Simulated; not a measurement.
Input

```yaml
crystal:
  lattice:
    - [0.0, 2.5389308331, 2.5389308331]
    - [2.5389308331, 0.0, 2.5389308331]
    - [2.5389308331, 2.5389308331, 0.0]
  atoms:
    - { symbol: Co, position: [0.125, 0.125, 0.125], spin: 1.737 }
    - { symbol: Co, position: [0.875, 0.875, 0.875], spin: 1.737 }
hamiltonian:
  xc: pbe
  pseudopotentials:
    kind: paw
    paw:
      Co: "pseudopotentials/Co.paw"
basis:
  ecutwfc: 420
  fft_grid_basis: typed
kpoints:
  mp_grid: { grid: [18, 18, 18], shift: [0, 0, 0] }
magnetization:
  spin_polarized: true
scf:
  occupations: { method: fermi_dirac, width: 0.05 }
output:
  write_density: true
  write_potential: true
  elf: true
  volumetric_format: npy
```

and its output:

```
Engine: dft, x86_64-unknown-linux-gnu
Pseudopotentials: kind: paw
Pseudopotential: Co, paw, valence charge 17, recommended cutoff 420 eV (normal) 
Functional definition: PBE
  parameter kappa = 0.804
  parameter beta = 0.06672455060314922
  exchange = pbe_x(kappa = kappa, mu = beta*pi^2/3)
  correlation = pbe_c(beta = beta)
Crystal: 2 atoms, lattice volume = 32.733 Å³
Basis set: ecut = 420 eV, 609 PW (Γ)
Bands: 23, of which v1, the nominal top of the filled ones, is band 17 counted from 1 (16 counted from 0)
Symmetry: 48 space group operations
Space group: Fd-3m (ITA 227), of the structure as read, at distance tolerance 3.2e-5 Å
Magnetic group: BNS 227.128 (UNI 1630), of the structure as read, at distance tolerance 3.2e-5 Å
k-points: 195 of 5832
Non-local potential: Co, projectors of the file, l = 0: 3, l = 1: 2, l = 2: 3, l = 3: 1
PAW form: soft (Blöchl's): semilocal exchange-correlation on the pseudo side does not see the compensation charge
PAW one-centre angular grid: Co, 590 points (default); XC on 64 Gauss nodes
Initial density: superposition of atomic densities (chi_scale 0.1, normalization cell)
Starting moments: Σ|m| = 3.474 μB on 2 of 2 sites
Initial wavefunctions: pseudopotential atomic-orbital guess
Functional: x = pbe(κ = 0.804, μ = 0.2195149727645171), c = pbe(β = 0.06672455060314922)
iter 1 solved again at ethr=9.36e-4 eV; its pass at ethr=3.10e-3 eV (dr2=3.18e-1 eV) is discarded
SCF iter   1: F=—  HF=-10247.696749 eV  |F-HF|=—  |Δ(HF+E_count)|=         —  Δρ=5.81e-2 (↑2.77e-2 ↓5.81e-2)  dr2=3.23e-1  dr2_m=4.76e-1  M=3.631 μB ∫|m|=3.696 μB  β_m=0.30  ethr=9.36e-4  ⟨swp⟩=1.0  Hψ=47083  notcnv=0
Mixer restart at iter 1: flushing history
spin=Collinear: Kerker preconditioning applied to the charge; magnetization (m = ρ↑ − ρ↓) channel mixes plain (no charge-response kernel on spin).
SCF iter   2: F=—  HF=-10248.198749 eV  |F-HF|=—  |Δ(HF+E_count)|=   5.02e-1  Δρ=3.60e-2 (↑3.60e-2 ↓3.14e-2)  dr2=2.26e-1  dr2_m=2.87e-1  M=3.621 μB ∫|m|=3.715 μB  β_m=0.60  ethr=9.36e-4  ⟨swp⟩=2.3  Hψ=12010  notcnv=0
SCF iter   3: F=—  HF=-10249.330399 eV  |F-HF|=—  |Δ(HF+E_count)|=    1.13e0  Δρ=1.93e-2 (↑1.93e-2 ↓1.08e-2)  dr2=2.39e-1  dr2_m=3.11e-2  M=3.528 μB ∫|m|=3.684 μB  β_m=0.80  ethr=6.63e-4  ⟨swp⟩=2.3  Hψ=15034  notcnv=0
SCF iter   4: F=—  HF=-10249.735542 eV  |F-HF|=—  |Δ(HF+E_count)|=   4.05e-1  Δρ=1.54e-2 (↑1.54e-2 ↓1.21e-2)  dr2=2.39e-1  dr2_m=1.32e-3  M=3.455 μB ∫|m|=3.658 μB  β_m=0.88  ethr=6.63e-4  ⟨swp⟩=2.1  Hψ=13434  notcnv=0  defer=126
SCF iter   5: F=—  HF=-10249.713600 eV  |F-HF|=—  |Δ(HF+E_count)|=   2.19e-2  Δρ=9.90e-3 (↑3.45e-3 ↓9.90e-3)  dr2=2.37e-2  dr2_m=4.38e-3  M=3.449 μB ∫|m|=3.664 μB  β_m=0.94  ethr=6.63e-4  ⟨swp⟩=2.5  Hψ=15563  notcnv=0  defer=160
SCF iter   6: F=—  HF=-10249.713209 eV  |F-HF|=—  |Δ(HF+E_count)|=   3.92e-4  Δρ=4.75e-3 (↑4.75e-3 ↓3.70e-3)  dr2=1.35e-2  dr2_m=1.01e-4  M=3.457 μB ∫|m|=3.681 μB  β_m=0.97  ethr=6.96e-5  ⟨swp⟩=2.1  Hψ=12900  notcnv=0  defer=162
SCF iter   7: F=—  HF=-10249.713801 eV  |F-HF|=—  |Δ(HF+E_count)|=   5.92e-4  Δρ=1.14e-3 (↑1.14e-3 ↓1.04e-3)  dr2=5.89e-5  dr2_m=3.41e-4  M=3.461 μB ∫|m|=3.685 μB  β_m=0.99  ethr=3.97e-5  ⟨swp⟩=2.0  Hψ=14461  notcnv=0  defer=184
SCF iter   8: F=—  HF=-10249.713854 eV  |F-HF|=—  |Δ(HF+E_count)|=   5.38e-5  Δρ=1.97e-4 (↑1.26e-4 ↓1.97e-4)  dr2=1.97e-5  dr2_m=4.61e-7  M=3.460 μB ∫|m|=3.683 μB  β_m=0.99  ethr=1.73e-7  ⟨swp⟩=2.1  Hψ=15341  notcnv=0  defer=184
SCF iter   9: F=—  HF=-10249.713856 eV  |F-HF|=—  |Δ(HF+E_count)|=   1.64e-6  Δρ=7.30e-5 (↑1.60e-5 ↓7.30e-5)  dr2=1.11e-6  dr2_m=3.80e-7  M=3.460 μB ∫|m|=3.683 μB  β_m=1.00  ethr=5.79e-8  ⟨swp⟩=2.0  Hψ=12365  notcnv=0  defer=184
SCF iter  10: F=—  HF=-10249.713856 eV  |F-HF|=—  |Δ(HF+E_count)|=   9.71e-8  Δρ=5.13e-6 (↑5.13e-6 ↓4.65e-6)  dr2=7.53e-9  dr2_m=4.72e-9  M=3.460 μB ∫|m|=3.683 μB  β_m=1.00  ethr=3.28e-9  ⟨swp⟩=2.1  Hψ=12358  notcnv=0  defer=184
SCF iter  11: F=-10249.713856 eV  HF=-10249.713856 eV  |F-HF|=2.00e-11  |Δ(HF+E_count)|=   1.57e-8  Δρ=1.55e-6 (↑1.55e-6 ↓6.42e-7)  dr2=8.60e-10  dr2_m=9.33e-11  M=3.460 μB ∫|m|=3.683 μB  ethr=2.22e-11  ⟨swp⟩=3.2  Hψ=25814  notcnv=0
SCF 1 converged in 11 iterations: F = -10249.713856 eV  dr2 = 8.60e-10
the search or the solves at the SCF's close seem to have found levels that the self-consistency loop had missed (the run counts 1). By its estimate they hold under 1e-12 electrons; where the run keeps them, the occupations were computed again with them
SCF converged after 11 iterations
Magnetization: 3.4603 μB (18.7301 up, 15.2699 down)
Absolute magnetization: 3.6848 μB (∫|ρ↑−ρ↓|, with the PAW one-centre terms)
Spin contamination: 0.0667 ħ² per cell (⟨S²⟩ above its minimum at these occupations)
Per-site moments (μB) at R_I (Å): [(1.7448208592560868, 0.9069961724654276), (1.7448208592560872, 0.9069961724654276)]
Free energy (F): -10249.713856 eV
Harris-Foulkes:  -10249.713856 eV  (|F-HF|=2.00e-11)
Internal energy: -10249.697741 eV  (E = F + TS)
E sigma→0 (E₀):  -10249.705799 eV
Entropy (-TS):   -0.016115 eV (-8.057 meV/atom)
Fermi energy:    10.871289 eV
--- Per-component energies (eV) ---
  E_band       = -744.241604
  E_kinetic    = 907.639987
  E_local      = -7442.810902  (includes V_loc(G=0)·N_el)
  E_nonlocal   = 917.410186
  E_hartree    = 3135.916821
  E_xc         = -314.427903
  E_vxc        = -405.434422  (∫ρ·V_xc dr)
  E_paw        = -3038.743671  (= ΣΔE_a)
  E_vpaw       = -992.877481  (= ΣTr[D̂ρ^β])
  E_aug_tail   = 0.000200  (compensation charges beyond the density's cutoff)
  E_ewald      = -4414.682459
  E_smearing   = -0.016115  (= −TS)
  E_closure    = 0.000000  (closes the sum)
  Σ components = -10249.713856   (vs F -10249.713856, Δ=0.00e0)
--- Band table (eV; the first three rows and the last of 390) ---
  k-point 0 ↑: bands = ["-85.0635", "-84.8968", "-48.4142", "-48.4142", "-48.4142", "-48.1197", "-48.1197", "-48.1197", "4.3658", "7.4927", "7.4927", "7.7119", "7.7119", "7.7119", "9.2731", "9.2731", "9.2731", "10.2230", "10.2230", "22.9633", "22.9633", "22.9633", "23.3552"]
  k-point 1 ↑: bands = ["-85.0626", "-84.8977", "-48.4152", "-48.4152", "-48.4138", "-48.1202", "-48.1188", "-48.1188", "4.4223", "7.4673", "7.4673", "7.7141", "7.7495", "7.7495", "9.2540", "9.2677", "9.2677", "10.2253", "10.2253", "21.6068", "22.4634", "22.4634", "23.9006"]
  k-point 2 ↑: bands = ["-85.0598", "-84.9005", "-48.4180", "-48.4180", "-48.4129", "-48.1217", "-48.1160", "-48.1160", "4.5905", "7.4239", "7.4239", "7.7221", "7.8261", "7.8261", "9.1989", "9.2557", "9.2557", "10.2313", "10.2313", "19.9761", "21.8667", "21.8667", "24.1821"]
  k-point 194 ↓: bands = ["-82.8491", "-82.8491", "-46.4137", "-46.4137", "-46.1930", "-46.1930", "-45.9695", "-45.9695", "8.4277", "8.4277", "9.2697", "9.2697", "9.9350", "9.9350", "10.4089", "10.4089", "12.3966", "12.3966", "13.5306", "13.5306", "14.2190", "14.2190", "24.5974"]
```

Launched by

```sh
dft run input.yaml --threads 1 --pin off --max-ram 3584MiB --backend cpu --events-out ev --progress --plain --runs-dir out
```

On 1 thread of Intel(R) Xeon(R) Platinum 8259CL CPU @ 2.50GHz (Skylake/Cascade Lake) (shared host) this took about 48 s of wall time and 39 s of CPU time.
